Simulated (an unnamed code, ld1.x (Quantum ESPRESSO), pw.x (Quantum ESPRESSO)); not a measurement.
## hydrogen (H): does the TM potential hold in the solid?

H, norm-conserving Troullier–Martins (Kleinman–Bylander form), made with ld1.x (Quantum ESPRESSO) 7.5 (PBE, scalar-relativistic). Core none, reference 1s1. Waves: 2p channel at 0.35 Ry: rc 1.35 bohr; 1s (bound): rc 1.35 bohr. Local part: the s channel. Core correction: none.

Crystal test: diamond H in pw.x 7.5, no spin, 15³ k-points, Fermi–Dirac smearing 0.01 Ry, cutoffs 45/180 Ry. The reference is all-electron LAPW (unnamed code) with the same functional, mesh and smearing; V0 and B0 come from Birch–Murnaghan fits to the pressures at five volumes. Errors are pseudo minus all-electron; Δ is the rms difference of the E(V) curves that follow from these fits, minima aligned, over ±6 % about the mean V0. Mesh and smearing are coarse, so the numbers serve the comparison and aren't converged zero-temperature values; the lattice is a test structure that the element need not adopt.

| V (Å³/atom) | P all-electron (GPa) | P pseudo (GPa) |
| --- | --- | --- |
| 3.256 | 4.83 | 5.60 |
| 3.341 | 2.18 | 2.90 |
| 3.427 | -0.21 | 0.47 |
| 3.513 | -2.36 | -1.71 |
| 3.598 | -4.29 | -3.69 |

All-electron: a0 = 3.013 Å (V0 = 3.42 Å³/atom), B0 = 91.2 GPa.

Pseudopotential: mean pressure error (GPa): +0.68; a0 (Å): 3.021; a0 error (%): +0.25; B0 error (%): -0.6; Δ (meV/atom): 0.5. The largest radius (1.35 bohr) exceeds half the bond length (1.23 bohr), so the spheres overlap, which is one possible source of error among others.

At the middle volume, how do free energy and pressure move when the wave cutoff is lowered (ecutrho kept at four times it)?

| cutoff (Ry) | shift of F (meV/atom) | shift of P (GPa) |
| --- | --- | --- |
| 20 | +93.9 | -9.81 |
| 27 | +25.9 | -4.48 |
| 36 | +2.4 | -0.82 |

The run at the middle volume (120 k-points, 6 iterations) took about 2.1 s on one core of a shared host (Neoverse-V1, 32 threads, 247 GiB, load 40).
